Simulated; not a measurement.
Input, command and steps of a relaxation.

```yaml
crystal:
  lattice:
    - [3.7741775301, 0.0, 0.0]
    - [-1.8870887651, 3.2685336195, 0.0]
    - [0.0, 0.0, 9.3570112379]
  atoms:
    - { symbol: Na, position: [0.0, 0.0, 0.0] }
    - { symbol: Na, position: [0.0, 0.0, 0.5] }
    - { symbol: "Y", position: [0.3333333333, 0.6666666667, 0.75] }
    - { symbol: "Y", position: [0.6666666667, 0.3333333333, 0.25] }
    - { symbol: O, position: [0.3333333333, 0.6666666667, 0.25] }
    - { symbol: O, position: [0.6666666667, 0.3333333333, 0.75] }
basis:
  ecutwfc: 420
kpoints:
  mp_grid: { grid: [6, 6, 2] }
hamiltonian:
  xc: pbe
scf:
  occupations: { method: gaussian, width: 0.1 }
  lower_state_search: "off"
output:
  forces: true
  stress: true
  eigenvalues: true
relax:
  adjacent_minimum: "off"
  f_tol: 0.04
  max_steps: 70
  cell: { stress_tol: 0.4 }
```

```bash
dft run input.yaml --threads 1 --pin off --max-ram 2560MiB --backend cpu --events-out ev --progress --plain --runs-dir out
```

Theory: DFT PBE, scalar-relativistic, plane waves, PAW.

Of 16 frames 10 are shown, positions in Å and forces in eV/Å; the SCF threshold varies from step to step. Steps run on the plane waves of an earlier cell, with a Pulay correction in the pressure. The basis is chosen afresh for the last frame, the zero of the energies, and at times for earlier ones too; energy and pressure step there, also at an unchanged geometry. Here that happened at steps 8 (-49 meV/atom, 2.2 GPa), 13 (-11 meV/atom, 0.3 GPa); the frames before carry an error of that size.

```xyz
6
Lattice="3.7742 0.0000 0.0000 -1.8871 3.2685 0.0000 0.0000 0.0000 9.3570" Properties=species:S:1:pos:R:3:forces:R:3 pbc="T T T" step=1 free_energy_over_end_meV_per_atom=320.94 pressure_GPa=8.00
Na    0.0000    0.0000    0.0000    0.0000    0.0000    0.0000
Na    0.0000    0.0000    4.6785    0.0000    0.0000    0.0000
Y     0.0000    2.1790    7.0178    0.0000    0.0000    0.0000
Y     1.8871    1.0895    2.3393    0.0000    0.0000    0.0000
O     0.0000    2.1790    2.3393    0.0000    0.0000    0.0000
O     1.8871    1.0895    7.0178    0.0000    0.0000    0.0000
6
Lattice="3.8039 0.0000 0.0000 -1.9020 3.2943 0.0000 0.0000 0.0000 10.2706" Properties=species:S:1:pos:R:3:forces:R:3 pbc="T T T" step=3 free_energy_over_end_meV_per_atom=179.62 pressure_GPa=2.82
Na    0.0000    0.0000    0.0000    0.0000    0.0000    0.0000
Na    0.0000    0.0000    5.1353    0.0000    0.0000    0.0000
Y     0.0000    2.1962    7.7029    0.0000    0.0000    0.0000
Y     1.9020    1.0981    2.5676    0.0000    0.0000    0.0000
O     0.0000    2.1962    2.5676    0.0000    0.0000    0.0000
O     1.9020    1.0981    7.7029    0.0000    0.0000    0.0000
6
Lattice="3.7871 0.0000 0.0000 -1.8935 3.2797 0.0000 0.0000 0.0000 10.7384" Properties=species:S:1:pos:R:3:forces:R:3 pbc="T T T" step=4 free_energy_over_end_meV_per_atom=134.36 pressure_GPa=1.84
Na    0.0000    0.0000    0.0000    0.0000    0.0000    0.0000
Na    0.0000    0.0000    5.3692    0.0000    0.0000    0.0000
Y     0.0000    2.1865    8.0538    0.0000    0.0000    0.0000
Y     1.8935    1.0932    2.6846    0.0000    0.0000    0.0000
O     0.0000    2.1865    2.6846    0.0000    0.0000    0.0000
O     1.8935    1.0932    8.0538    0.0000    0.0000    0.0000
6
Lattice="3.7630 0.0000 0.0000 -1.8815 3.2589 0.0000 0.0000 0.0000 11.6101" Properties=species:S:1:pos:R:3:forces:R:3 pbc="T T T" step=6 free_energy_over_end_meV_per_atom=105.16 pressure_GPa=-0.38
Na    0.0000    0.0000    0.0000    0.0000    0.0000    0.0000
Na    0.0000    0.0000    5.8050    0.0000    0.0000    0.0000
Y     0.0000    2.1726    8.7076    0.0000    0.0000    0.0000
Y     1.8815    1.0863    2.9025    0.0000    0.0000    0.0000
O     0.0000    2.1726    2.9025    0.0000    0.0000    0.0000
O     1.8815    1.0863    8.7076    0.0000    0.0000    0.0000
6
Lattice="3.7615 0.0000 0.0000 -1.8807 3.2575 0.0000 0.0000 0.0000 11.5345" Properties=species:S:1:pos:R:3:forces:R:3 pbc="T T T" step=8 free_energy_over_end_meV_per_atom=55.47 pressure_GPa=2.17
Na    0.0000    0.0000    0.0000    0.0000    0.0000    0.0000
Na    0.0000    0.0000    5.7673    0.0000    0.0000    0.0000
Y     0.0000    2.1717    8.6509    0.0000    0.0000    0.0000
Y     1.8807    1.0858    2.8836    0.0000    0.0000    0.0000
O     0.0000    2.1717    2.8836    0.0000    0.0000    0.0000
O     1.8807    1.0858    8.6509    0.0000    0.0000    0.0000
6
Lattice="3.7584 0.0000 0.0000 -1.8792 3.2549 0.0000 0.0000 0.0000 11.9907" Properties=species:S:1:pos:R:3:forces:R:3 pbc="T T T" step=9 free_energy_over_end_meV_per_atom=32.38 pressure_GPa=1.50
Na    0.0000    0.0000    0.0000    0.0000    0.0000    0.0000
Na    0.0000    0.0000    5.9953    0.0000    0.0000    0.0000
Y     0.0000    2.1699    8.9930    0.0000    0.0000    0.0000
Y     1.8792    1.0850    2.9977    0.0000    0.0000    0.0000
O     0.0000    2.1699    2.9977    0.0000    0.0000    0.0000
O     1.8792    1.0850    8.9930    0.0000    0.0000    0.0000
6
Lattice="3.7561 0.0000 0.0000 -1.8780 3.2528 0.0000 0.0000 0.0000 12.9032" Properties=species:S:1:pos:R:3:forces:R:3 pbc="T T T" step=11 free_energy_over_end_meV_per_atom=13.89 pressure_GPa=0.21
Na    0.0000    0.0000    0.0000    0.0000    0.0000    0.0000
Na    0.0000    0.0000    6.4516    0.0000    0.0000    0.0000
Y     0.0000    2.1686    9.6774    0.0000    0.0000    0.0000
Y     1.8780    1.0843    3.2258    0.0000    0.0000    0.0000
O     0.0000    2.1686    3.2258    0.0000    0.0000    0.0000
O     1.8780    1.0843    9.6774    0.0000    0.0000    0.0000
6
Lattice="3.7565 0.0000 0.0000 -1.8782 3.2532 0.0000 0.0000 0.0000 13.0424" Properties=species:S:1:pos:R:3:forces:R:3 pbc="T T T" step=13 free_energy_over_end_meV_per_atom=2.81 pressure_GPa=0.30
Na    0.0000    0.0000    0.0000    0.0000    0.0000    0.0000
Na    0.0000    0.0000    6.5212    0.0000    0.0000    0.0000
Y     0.0000    2.1688    9.7818    0.0000    0.0000    0.0000
Y     1.8782    1.0844    3.2606    0.0000    0.0000    0.0000
O     0.0000    2.1688    3.2606    0.0000    0.0000    0.0000
O     1.8782    1.0844    9.7818    0.0000    0.0000    0.0000
6
Lattice="3.7521 0.0000 0.0000 -1.8760 3.2494 0.0000 0.0000 0.0000 13.3324" Properties=species:S:1:pos:R:3:forces:R:3 pbc="T T T" step=14 free_energy_over_end_meV_per_atom=1.01 pressure_GPa=0.17
Na    0.0000    0.0000    0.0000    0.0000    0.0000    0.0000
Na    0.0000    0.0000    6.6662    0.0000    0.0000    0.0000
Y     0.0000    2.1663    9.9993    0.0000    0.0000    0.0000
Y     1.8760    1.0831    3.3331    0.0000    0.0000    0.0000
O     0.0000    2.1663    3.3331    0.0000    0.0000    0.0000
O     1.8760    1.0831    9.9993    0.0000    0.0000    0.0000
6
Lattice="3.7536 0.0000 0.0000 -1.8768 3.2507 0.0000 0.0000 0.0000 13.4702" Properties=species:S:1:pos:R:3:forces:R:3 pbc="T T T" step=16 free_energy_over_end_meV_per_atom=0.00 pressure_GPa=0.01
Na    0.0000    0.0000    0.0000    0.0000    0.0000    0.0000
Na    0.0000    0.0000    6.7351    0.0000    0.0000    0.0000
Y     0.0000    2.1672   10.1026    0.0000    0.0000    0.0000
Y     1.8768    1.0836    3.3675    0.0000    0.0000    0.0000
O     0.0000    2.1672    3.3675    0.0000    0.0000    0.0000
O     1.8768    1.0836   10.1026    0.0000    0.0000    0.0000
```

The start puts this composition into another compound's structure type, which needn't suit it. The cell swells from 19.2 to 27.4 Å³ an atom, so the end can be far from any stable crystal. At the end the space group is P6_3/mmc (tolerance 0.05 Å).

It took 77 s on 1 thread of Intel(R) Xeon(R) Processor @ 2.70GHz, on a shared host, peak memory 0.45 GiB.

The k mesh is coarse.